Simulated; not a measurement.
## Formation energy of NiAs-type CuS

Method: PBEsol, scalar-relativistic; collinear spin; PAW, 420 eV, Γ-centred 10×10×6 mesh, 0.05 eV Gaussian smearing; PAW files: the program's generated set soft_2.

The start was a prototype's sites filled with these elements, not a measured cell.

It takes space group P6_3/mmc (No. 194, hexagonal). The conventional cell has a = 3.553 Å, b = 3.553 Å, c = 5.191 Å, α = 90.00°, β = 90.00°, γ = 120.00°. Cu (site symmetry -3m) has 6 S at 2.43 Å and 2 Cu at 2.60 Å as nearest neighbours. S (site symmetry -6m2) has 6 Cu at 2.43 Å as nearest neighbours. (Neighbours are counted to 15 % beyond the shortest distance.)

The elements were computed in their standard states with the same datasets, cutoff and functional. Total energies depend on the potentials used, so only differences within one code and one set of settings carry meaning.

Energy of the relaxed cell (4 atoms, smearing extrapolated to zero): -14947.759 eV. Elements, in eV/atom: Cu -6588.774, S -884.892.

Task: What is the formation energy?

Result: [-14947.759 − (2 × -6588.774 + 2 × -884.892)] / 4 = -0.11 eV/atom, or -10 kJ per mole of atoms.

The value is for 0 K, without zero-point energy. Uncorrected semilocal values for oxides, chalcogenides and halides often miss by tenths of an eV an atom. A negative value shows stability against the elements alone, not against other compounds or structures.

The starting moments died out; a magnetic state reached from other starts isn't excluded. No antiparallel order was tried, and in such compounds it can hold moments and open a gap where a parallel start collapses.

The run behind this (4 atoms in its input, 3 SCF iterations) took 22 s on 4 threads (processor not recorded). Command: `dft run input.yaml --threads 4 --pin off --max-ram 4096MiB --backend cpu --events-out ev --progress --plain --runs-dir out`. The program was a development build.
